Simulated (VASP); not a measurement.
System: CeGa₂Pd₂ (parent space group No. 129, strained and rattled), 10 atoms in the cell.

These are results of PBE, plane waves, standard recommended PAW potentials, 4f in the valence in VASP 6.6.1, not measurements.

Cutoff 274 eV; orbitals from an earlier step on the same cell; potentials Ce Ga_d Pd; PREC = Accurate; k-mesh 3×3×1 Γ-centred; Fermi–Dirac smearing of 0.15 eV; no spin polarisation; no spin–orbit coupling.

```xyz
10
Lattice="4.4252 0.0016 -0.0617 0.0016 4.3271 -0.0112 -0.1411 -0.0257 9.9775" Properties=species:S:1:pos:R:3:forces:R:3 pbc="T T T" pressure_GPa=1.85
Ce    3.6837    3.5157    3.0302    0.0525    0.1904    0.3748
Ce    1.4252    1.3547    8.1007   -0.0278   -0.0245   -0.3435
Ga    3.6975    1.4507    5.4795    0.3658   -1.0242   -0.0925
Ga    1.4691    3.4892    5.6080   -0.5936    0.2226   -0.1436
Ga    3.6035    3.5429    9.3040   -0.2795   -0.3158   -0.3812
Ga    1.4852    1.4041    1.8171    0.5825   -0.5241    0.6205
Pd    3.7768    1.3652    0.5724   -0.5757    0.2657   -0.0963
Pd    1.4776    3.5142    0.6909    0.3198    0.4470   -0.6737
Pd    3.6153    3.4726    6.7749    0.5220    0.9081    0.6823
Pd    1.5236    1.3345    4.2850   -0.3659   -0.1451    0.0531
```

Forces are in eV/Å.

```
Largest force        : 1.250 eV/Å on Pd9
Free energy TOTEN    : -52.0786 eV
Valence electrons    : 116
Irreducible k-points : 5
```

VASP prints the stress at a fixed plane-wave basis, so it holds the Pulay stress of this cutoff.

The k-mesh is coarse, so these values belong to this mesh and can lie far from the converged ones. The open f shell is treated without spin here, so this is a model state and not the ground state. At or near VASP's default cutoff a basis error can pull the printed pressure down, by about 1 GPa or less for soft potentials and by 10 GPa or more for hard ones such as O, N and F, so even its sign can be wrong.
